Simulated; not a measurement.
# ZnPd: the cost of one run

Program: an electronic-structure code. Level of theory: DFT PBE, scalar-relativistic, plane waves, PAW. These are calculated values, not measurements.

1 further run of the same task is left out (set aside as unsound or not needed).

### 1 The system as given

The structure is tetragonal, space group P4/mmm (No. 123). Conventional cell: a = 2.877 Å, b = 2.877 Å, c = 3.525 Å, α = 90.00°, β = 90.00°, γ = 90.00°. Around Zn (site symmetry 4/mmm) lie 8 Pt at 2.69 Å and 4 Zn at 2.88 Å. Around Pt (site symmetry 4/mmm) lie 8 Zn at 2.69 Å and 4 Pt at 2.88 Å.

As a file:

```xyz
2
Lattice="2.8773 0.0000 0.0000 0.0000 2.8773 0.0000 0.0000 0.0000 3.5253" Properties=species:S:1:pos:R:3 pbc="T T T"
Zn    1.4387    1.4387    1.7627
Pt    0.0000    0.0000    0.0000
```

This cell was relaxed beforehand with the same method: volume 14.59 Å³/atom, gap on the mesh none (metal).

### 2 The substitution Pt → Pd

The start of ZnPd: fractional positions of relaxed ZnPt, cell scaled by 1.008, a guess from tabulated radii.

### 3 Probe: one point at the start (ZnPd)

The input, input.yaml:

```yaml
crystal:
  lattice:
    - [2.8997157007, 0.0, 0.0]
    - [0.0, 2.8997157007, 0.0]
    - [0.0, 0.0, 3.5527652438]
  atoms:
    - { symbol: Zn, position: [0.5, 0.5, 0.5] }
    - { symbol: Pd, position: [0.0, 0.0, 0.0] }
basis:
  ecutwfc: 420
kpoints:
  mp_grid: { grid: [6, 6, 6] }
hamiltonian:
  xc: pbe
scf:
  occupations: { method: gaussian, width: 0.1 }
output:
  forces: true
  stress: true
  eigenvalues: true
```

**Question.** How long does this run take on 1 thread of an Arm CPU, shared host, and how much memory does it need?

About 1.3 s, with a peak of 0.29 GiB.
